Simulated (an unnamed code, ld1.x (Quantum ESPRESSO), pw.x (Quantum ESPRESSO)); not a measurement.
## Equation-of-state test of one TM potential (platinum)

ld1.x (Quantum ESPRESSO) 7.5 input, shortened:

```
&input
   title='Pt', zed=78., rel=1, dft='PW', iswitch=3,
   config='[Xe] 4f14 5d9 6s0.5 6p0'
 /
 &inputp
   pseudotype=2, tm=.true., lloc=1,
   nlcc=.false.
 /
3
6S  1  0   0.50   0.00  2.25  2.25  0.0
5D  3  2   9.00   0.00  2.35  2.35  0.0
6P  2  1   0.00   0.00  2.70  2.70  0.0
 &test
   configts(1)='5d9 6s0.5 6p0'
 /
```

Crystal test: diamond Pt in pw.x 7.5, no spin, 8³ k-points, Fermi–Dirac smearing 0.01 Ry, cutoffs 55/220 Ry. The reference is all-electron LAPW (unnamed code) with the same functional, mesh and smearing; V0 and B0 come from Birch–Murnaghan fits to the pressures at five volumes. Errors are pseudo minus all-electron; Δ is the rms difference of the E(V) curves that follow from these fits, minima aligned, over ±6 % about the mean V0. Mesh and smearing are coarse, so the numbers serve the comparison and aren't converged zero-temperature values; the lattice is a test structure that the element need not adopt.

| V (Å³/atom) | P all-electron (GPa) | P pseudo (GPa) |
| --- | --- | --- |
| 21.428 | 8.59 | 32.38 |
| 21.992 | 3.94 | 25.25 |
| 22.556 | -0.03 | 19.10 |
| 23.120 | -3.41 | 13.81 |
| 23.684 | -6.28 | 9.25 |

All-electron: a0 = 5.651 Å (V0 = 22.55 Å³/atom), B0 = 146.4 GPa.

Pseudopotential: mean pressure error (GPa): +19.39. The pressure does not cross zero within the volumes sampled, so no fit is given. The largest radius (2.70 bohr) exceeds half the bond length (2.31 bohr), so the spheres overlap, which is one possible source of error among others. This is a poor potential for the solid.

**Question.** At the middle volume, how do free energy and pressure move when the wave cutoff is lowered (ecutrho kept at four times it)?

**Answer.**

```csv
cutoff (Ry),shift of F (meV/atom),shift of P (GPa)
25,+3732.3,-127.43
33,+269.4,-15.96
44,+4.3,+0.14
```

The 8 pw.x runs together took about 48 s on one core of a shared server CPU.
